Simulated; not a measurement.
# LiSiP (P1): convergence with wavefunction cutoff

Aim: find how far wavefunction cutoff must go before the results for LiSiP settle, at PBE. This setting moves, with any that are tied to it; all else stays.

Program: an electronic-structure code. These are calculated values, not measurements. Logs are shortened: lines on timing, memory, paths and dates and some standing lists are left out, and cuts for length are marked.

### Step 1. The cell of the first run

The typed cell holds 3 atoms: a = 2.963 Å, b = 2.963 Å, c = 5.445 Å, α = 90.00°, β = 90.00°, γ = 93.58°.

The cell was built by a generator and needn't be a form met in nature.

The cell isn't the ideal one: atoms moved at random, drawn with an rms of 0.05 Å.

### Step 2. With wavefunction cutoff 200 eV

input.yaml reads:

```yaml
crystal:
  lattice:
    - [2.02883226, -2.15990198, 0.0]
    - [2.02883226, 2.15990198, 0.0]
    - [0.0, 0.0, 5.44504535]
  atoms:
    - { symbol: Li, position: [0.484442, 0.49242, 0.498608] }
    - { symbol: Si, position: [0.507627, 0.494524, -0.002288] }
    - { symbol: P, position: [-0.004432, -0.005781, 0.009577] }
hamiltonian:
  xc: pbe
  pseudopotentials: { kind: paw }
kpoints:
  mp_grid: { grid: [7, 7, 4] }
scf:
  occupations: { method: cold, width: 0.1 }
output:
  forces: true
  stress: true
  eigenvalues: true
basis:
  ecutwfc: "200 eV"
```

Potentials or basis: built-in PAW.

Launch:

```
$ dft run input.yaml --threads 2 --pin off --max-ram 5632MiB --backend cpu --events-out ev --progress --plain --runs-dir out
```

Standard output:

```text
Warning: basis.ecutwfc = 200 eV is below the records' recommended 420 eV, and the density's cutoff is lower with it unless basis.ecutrho_ratio is high enough to keep the records' density cutoff: compare with a run at a higher cutoff
Warning: RAYON_NUM_THREADS=2 ignored (pool sized by the plan → 2); use --threads N
Engine: dft, aarch64-unknown-linux-gnu
Pseudopotentials: kind: paw
Pseudopotential: Li, paw, valence charge 3, recommended cutoff 420 eV (normal), Li.paw
Pseudopotential: Si, paw, valence charge 4, recommended cutoff 420 eV (normal), Si.paw
Pseudopotential: P, paw, valence charge 5, recommended cutoff 420 eV (normal), P.paw
Functional definition: PBE
  parameter kappa = 0.804
  parameter beta = 0.06672455060314922
  exchange = pbe_x(kappa = kappa, mu = beta*pi^2/3)
  correlation = pbe_c(beta = beta)
Crystal: 3 atoms, lattice volume = 47.721 Å³
Basis set: ecut = 200 eV, 313 PW (Γ), exchange–correlation on 30×30×54 points (8 copies of the dense FFT grid, shifted against one another)
Bands: 10, of which v1, the nominal top of the filled ones, is band 6 counted from 1 (5 counted from 0)
Symmetry: 1 space group operations
Space group: P1 (ITA 1), of the structure as read, at distance tolerance 3.6e-5 Å
k-points: 99 of 196 (time reversal used)
Non-local potential: Li, projectors of the file, l = 0: 3, l = 1: 2, l = 2: 1
Non-local potential: Si, projectors of the file, l = 0: 2, l = 1: 2, l = 2: 2
Non-local potential: P, projectors of the file, l = 0: 2, l = 1: 2, l = 2: 2
PAW form: soft (Blöchl's): semilocal exchange-correlation on the pseudo side does not see the compensation charge
PAW one-centre angular grid: Li, 110 points (default); XC on 64 Gauss nodes
PAW one-centre angular grid: Si, 110 points (default); XC on 64 Gauss nodes
PAW one-centre angular grid: P, 110 points (default); XC on 64 Gauss nodes
Initial density: superposition of atomic densities (neutral atoms: chi_scale 0, normalization atom), corrected by the library's trained network
Initial wavefunctions: pseudopotential atomic-orbital guess
Functional: x = pbe(κ = 0.804, μ = 0.2195149727645171), c = pbe(β = 0.06672455060314922)
SCF iter   1: F=—  HF=-1592.869502 eV  |F-HF|=—  |Δ(HF+E_count)|=         —  Δρ=8.98e-3  dr2=2.80e-2  ethr=1.77e-3  ⟨swp⟩=5.9  Hψ=7440  notcnv=0
preconditioner: auto → none  [metal: Δε(μ)=0.030 eV  Ē_g=9.647 eV  σ=0.100 eV  W_gap=0.18  n_scr=6 (ndim 8)  ℏωp=17.0 eV  f_vac=0.000  D(μ)=2.14/eV (n_scr^D=16)  sad-step TF]
SCF iter   2: F=—  HF=-1592.867005 eV  |F-HF|=—  |Δ(HF+E_count)|=   2.50e-3  S|Δr|=    0.00e0  Δρ=5.11e-3  dr2=1.46e-2  ethr=2.33e-4  ⟨swp⟩=1.2  Hψ=1878  notcnv=0
SCF iter   3: F=—  HF=-1592.865736 eV  |F-HF|=—  |Δ(HF+E_count)|=   1.27e-3  S|Δr|=    0.00e0  Δρ=8.02e-4  dr2=1.44e-3  ethr=1.21e-4  ⟨swp⟩=2.6  Hψ=1589  notcnv=0
SCF iter   4: F=—  HF=-1592.865464 eV  |F-HF|=—  |Δ(HF+E_count)|=   2.72e-4  S|Δr|=    0.00e0  Δρ=2.00e-4  dr2=1.45e-5  ethr=1.20e-5  ⟨swp⟩=1.8  Hψ=1149  notcnv=0
SCF iter   5: F=—  HF=-1592.865345 eV  |F-HF|=—  |Δ(HF+E_count)|=   1.19e-4  S|Δr|=    0.00e0  Δρ=8.35e-5  dr2=1.23e-5  ethr=1.21e-7  ⟨swp⟩=2.2  Hψ=1624  notcnv=0
SCF iter   6: F=—  HF=-1592.865342 eV  |F-HF|=—  |Δ(HF+E_count)|=   2.57e-6  S|Δr|=    0.00e0  Δρ=3.09e-5  dr2=7.57e-7  ethr=1.03e-7  ⟨swp⟩=2.1  Hψ=1272  notcnv=0
SCF iter   7: F=-1592.865342 eV  HF=-1592.865342 eV  |F-HF|=1.26e-8  |Δ(HF+E_count)|=   9.56e-8  S|Δr|=    0.00e0  Δρ=6.74e-6  dr2=1.68e-8  ethr=8.33e-10  ⟨swp⟩=7.0  Hψ=5253  notcnv=0
SCF 1 converged in 7 iterations: F = -1592.865342 eV  dr2 = 1.68e-8
SCF converged after 7 iterations
Stability not checked: this state was not tested for a lower state beside it, because cold or Methfessel-Paxton smearing, or corrected tetrahedra, fill the levels in a way that the test cannot read (fill_not_monotonic; see scf.lower_state_search)
Free energy (F): -1592.865342 eV
Harris-Foulkes:  -1592.865342 eV  (|F-HF|=1.26e-8)
Internal energy: -1592.865126 eV  (E = F + TS)
E sigma→0 (E₀):  -1592.865270 eV
Entropy (-TS):   -0.000217 eV (-0.072 meV/atom)
Fermi energy:    7.130267 eV
--- Per-component energies (eV) ---
  E_band       = -73.069888
  E_kinetic    = 147.368659
  E_local      = -297.162222  (includes V_loc(G=0)·N_el)
  E_nonlocal   = 31.559616
  E_hartree    = 99.417478
  E_xc         = -133.159239
  E_vxc        = -128.782045  (∫ρ·V_xc dr)
  E_paw        = -1104.674975  (= ΣΔE_a)
  E_vpaw       = -24.893108  (= ΣTr[D̂ρ^β])
  E_aug_tail   = 0.003980  (compensation charges beyond the density's cutoff)
  E_ewald      = -336.218424
  E_smearing   = -0.000217  (= −TS)
  E_closure    = -0.000000  (closes the sum)
  Σ components = -1592.865342   (vs F -1592.865342, Δ=0.00e0)
--- Forces (eV/Å), atoms counted from 1 ---
  atom   1  Li    -0.01959906     0.01922518    -0.08787834
  atom   2  Si    -1.01764903     0.41970145    -0.42709092
  atom   3  P      1.03726424    -0.43889404     0.51508527
  max |Σ_I F_I| component: 1.16e-4 eV/Å
--- Stress (GPa, compression-positive) ---
       66.380458       0.049332       0.249645
        0.049332      43.967835      -0.114518
        0.249645      -0.114518      -2.966169
  P = ⅓ Tr σ = 35.7940 GPa (357.940 kbar)
--- Band table (eV; the first three rows and the last of 99) ---
  k-point 0: bands = ["-40.5902", "-9.0053", "0.4829", "3.8653", "5.1392", "5.2369", "8.5428", "9.9603", "12.6883", "15.7380"]
  k-point 1: bands = ["-40.5884", "-9.0056", "0.2902", "3.8718", "5.1471", "6.1079", "8.5289", "9.8125", "11.5181", "14.0908"]
  k-point 2: bands = ["-40.6068", "-9.0165", "0.1191", "3.8756", "5.1515", "7.8995", "8.5342", "8.5346", "10.3542", "13.9364"]
  k-point 98: bands = ["-40.5746", "-6.0009", "-3.1502", "3.2264", "4.8437", "5.9554", "7.0407", "8.5513", "11.1299", "13.7888"]
```

Wall time 0.97 s (2 threads of Arm Neoverse V2, shared host); peak memory 0.28 GiB.

What came out:

```yaml
Free_energy: -1592.8653 eV
Pressure: 35.8 GPa
Largest_force: 1.238 eV/Å
Band_gap_on_the_k_mesh: none (metal or under the smearing width)
```

### Step 3. With wavefunction cutoff 250 eV

input.yaml: that of step 2 with these lines changed.

```diff
@@ -21,2 +21,2 @@
 basis:
-  ecutwfc: "200 eV"
+  ecutwfc: "250 eV"
```

Potentials or basis: built-in PAW.

Launch:

```
$ dft run input.yaml --threads 2 --pin off --max-ram 5632MiB --backend cpu --events-out ev --progress --plain --runs-dir out
```

It took 1.2 s on 2 threads of Arm Neoverse V2, shared host; peak memory 0.3 GiB.

What came out:

```
Free energy            : -1593.6766 eV
Pressure               : 34.4 GPa
Largest force          : 1.240 eV/Å
Band gap on the k mesh : none (metal or under the smearing width)
```

### Step 4. With wavefunction cutoff 300 eV

input.yaml: that of step 3 with these lines changed.

```diff
@@ -21,2 +21,2 @@
 basis:
-  ecutwfc: "250 eV"
+  ecutwfc: "300 eV"
```

Launch:

```
$ dft run input.yaml --threads 2 --pin off --max-ram 5632MiB --backend cpu --events-out ev --progress --plain --runs-dir out
```

Wall time 1.6 s (2 threads of Arm Neoverse V2, shared host); peak memory 0.32 GiB.

Results:

```yaml
Free_energy: -1593.8876 eV
Pressure: 33.9 GPa
Largest_force: 1.225 eV/Å
Band_gap_on_the_k_mesh: none (metal or under the smearing width)
```

### Step 5. With wavefunction cutoff 350 eV

input.yaml: that of step 4 with these lines changed.

```diff
@@ -21,2 +21,2 @@
 basis:
-  ecutwfc: "300 eV"
+  ecutwfc: "350 eV"
```

Launch:

```
$ dft run input.yaml --threads 2 --pin off --max-ram 5632MiB --backend cpu --events-out ev --progress --plain --runs-dir out
```

It took 1.8 s on 2 threads of Arm Neoverse V2, shared host; peak memory 0.33 GiB.

What came out:

```yaml
Free_energy: -1593.9402 eV
Pressure: 33.8 GPa
Largest_force: 1.217 eV/Å
Band_gap_on_the_k_mesh: none (metal or under the smearing width)
```

### Step 6. With wavefunction cutoff 400 eV

input.yaml: that of step 5 with these lines changed.

```diff
@@ -21,2 +21,2 @@
 basis:
-  ecutwfc: "350 eV"
+  ecutwfc: "400 eV"
```

Potentials or basis: built-in PAW.

Launch:

```
$ dft run input.yaml --threads 2 --pin off --max-ram 5632MiB --backend cpu --events-out ev --progress --plain --runs-dir out
```

It took 2 s on 2 threads of Arm Neoverse V2, shared host; peak memory 0.34 GiB.

Results (log left out):

```
Free energy            : -1593.9508 eV
Pressure               : 33.8 GPa
Largest force          : 1.216 eV/Å
Band gap on the k mesh : none (metal or under the smearing width)
```

### Step 7. With wavefunction cutoff 450 eV

input.yaml: that of step 6 with these lines changed.

```diff
@@ -21,2 +21,2 @@
 basis:
-  ecutwfc: "400 eV"
+  ecutwfc: "450 eV"
```

Launch:

```
$ dft run input.yaml --threads 2 --pin off --max-ram 5632MiB --backend cpu --events-out ev --progress --plain --runs-dir out
```

Wall time 2.6 s (2 threads of Arm Neoverse V2, shared host); peak memory 0.36 GiB.

The run converged. Its results:

```yaml
Free_energy: -1593.9520 eV
Pressure: 33.8 GPa
Largest_force: 1.216 eV/Å
Band_gap_on_the_k_mesh: none (metal or under the smearing width)
```

### Step 8. With wavefunction cutoff 500 eV

input.yaml: that of step 7 with these lines changed.

```diff
@@ -21,2 +21,2 @@
 basis:
-  ecutwfc: "450 eV"
+  ecutwfc: "500 eV"
```

Launch:

```
$ dft run input.yaml --threads 2 --pin off --max-ram 5632MiB --backend cpu --events-out ev --progress --plain --runs-dir out
```

It took 2.8 s on 2 threads of Arm Neoverse V2, shared host; peak memory 0.37 GiB.

It converged, with:

| Quantity | Value |
| --- | --- |
| Free energy | -1593.9522 eV |
| Pressure | 33.8 GPa |
| Largest force | 1.216 eV/Å |
| Band gap on the k mesh | none (metal or under the smearing width) |

### Step 9. With wavefunction cutoff 600 eV

input.yaml: that of step 8 with these lines changed.

```diff
@@ -21,2 +21,2 @@
 basis:
-  ecutwfc: "500 eV"
+  ecutwfc: "600 eV"
```

Potentials or basis: built-in PAW.

Launch:

```
$ dft run input.yaml --threads 2 --pin off --max-ram 5632MiB --backend cpu --events-out ev --progress --plain --runs-dir out
```

Run time: 3.6 s. Hardware: 2 threads of Arm Neoverse V2, shared host; peak memory 0.4 GiB.

Results (log left out):

* Free energy: -1593.9526 eV
* Pressure: 33.8 GPa
* Largest force: 1.216 eV/Å
* Band gap on the k mesh: none (metal or under the smearing width)

### Step 10. With wavefunction cutoff 800 eV

input.yaml: that of step 9 with these lines changed.

```diff
@@ -21,2 +21,2 @@
 basis:
-  ecutwfc: "600 eV"
+  ecutwfc: "800 eV"
```

Launch:

```
$ dft run input.yaml --threads 2 --pin off --max-ram 5632MiB --backend cpu --events-out ev --progress --plain --runs-dir out
```

Wall time 6.2 s (2 threads of Arm Neoverse V2, shared host); peak memory 0.47 GiB.

Results (log left out):

| Property | Result |
| --- | --- |
| Free energy | -1593.9528 eV |
| Pressure | 33.8 GPa |
| Largest force | 1.216 eV/Å |
| Band gap on the k mesh | none (metal or under the smearing width) |

### Step 11. Result

| wavefunction cutoff | energy less the tightest run, at zero smearing (meV/atom) | pressure (GPa) | largest force (eV/Å) | SCF cycles | CPU time (s) | peak memory (GiB) |
| --- | --- | --- | --- | --- | --- | --- |
| 200 eV | 362.59 | 35.79 | 1.238 | 7 | 1.8 | 0.28 |
| 250 eV | 92.09 | 34.44 | 1.240 | 7 | 2.2 | 0.3 |
| 300 eV | 21.75 | 33.86 | 1.225 | 7 | 3 | 0.32 |
| 350 eV | 4.20 | 33.81 | 1.217 | 7 | 3.5 | 0.33 |
| 400 eV | 0.68 | 33.80 | 1.216 | 7 | 3.9 | 0.34 |
| 450 eV | 0.28 | 33.79 | 1.216 | 7 | 5 | 0.36 |
| 500 eV | 0.20 | 33.79 | 1.216 | 7 | 5.5 | 0.37 |
| 600 eV | 0.08 | 33.79 | 1.216 | 7 | 7.1 | 0.4 |
| 800 eV | 0.00 | 33.79 | 1.216 | 7 | 12 | 0.47 |

Against the tightest run, the energy stays within 1 meV/atom from 400 eV on; the pressure stays within 0.1 GPa from 300 eV on; the largest force stays within 0.005 eV/Å from 350 eV on. The tightest run that finished is the yardstick and may itself not be fully converged.
